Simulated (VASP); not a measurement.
# C: screened Coulomb integrals in the open shell of a free atom (constrained RPA)

C, atom in box, 1 atom in the cell. PBE, constrained RPA for the effective Coulomb interaction; PAW potentials C_GW (PBE set).

Empty bands asked for: 150; Cutoff of the response function (eV): 100.

## Input

INCAR.step1:
```
ENCUT = 420 ; PREC = Accurate
ISMEAR = -1 ; SIGMA = 0.1
LASPH = T ; EDIFF = 1E-7
GGA = PE ; ALGO = Normal
NELM = 150 ; LWAVE = T
LCHARG = F
```

INCAR.step2, as INCAR.step1 but for:
```
- ALGO = Normal
- NELM = 150
+ ALGO = Exact
+ NELM = 1
+ NBANDS = 152
+ LOPTICS = T
```

INCAR.step3:
```
ENCUT = 420 ; PREC = Accurate
ISMEAR = -1 ; SIGMA = 0.1
LASPH = T ; GGA = PE
ALGO = CRPA ; NBANDS = 152
ENCUTGW = 100 ; PRECFOCK = Fast
LOCALIZED_BASIS = BLOCH ; LWAVE = F
LCHARG = F ; NCRPA_BANDS = 2 3 4
NTARGET_STATES = 2 3 4
```

INCAR.step4, as INCAR.step3 but for:
```
- NCRPA_BANDS = 2 3 4
```

KPOINTS:
```
k-points
0
Gamma
  1 1 1
```

POSCAR:
```
C
1.0
    7.5000000000      0.0000000000      0.0000000000
    0.0000000000      7.5000000000      0.0000000000
    0.0000000000      0.0000000000      7.5000000000
C
1
Direct
    0.5000000000      0.5000000000      0.5000000000
```

Commands (each step's output is kept before the next begins):
```
cat potpaw_PBE.64/C_GW/POTCAR > POTCAR
cp INCAR.step1 INCAR
mpirun -np 4 vasp_std > vasp.out
cp INCAR.step2 INCAR
mpirun -np 4 vasp_std > vasp.out
cp INCAR.step3 INCAR
mpirun -np 4 vasp_std > vasp.out
rm WFULL*.tmp
cp INCAR.step4 INCAR
mpirun -np 4 vasp_std > vasp.out
```

## Result

- Screened Coulomb integral, mean over all pairs of the shell (eV): 10.89

Screened Coulomb integrals of the target levels:

| Screening | Number of target states | Screened Coulomb mean (eV) | Screened exchange between states (eV) | Bare exchange between states (eV) |
|---|---|---|---|---|
| partly filled shell | 3 | 10.89 | 0.79 | 0.89 |

Target levels:

| Band | Energy (eV) | Occupation |
|---|---|---|
| 2 | -5.01 | 0.33 |
| 3 | -5.01 | 0.33 |
| 4 | -5.01 | 0.33 |

Limits: the atom sits in a small periodic box, whose images bear on all the integrals, and no larger one was tried.

VASP 6.6.1 took 269 s on 4 cores (Intel Xeon 6975P-C (Granite Rapids)), a shared host.
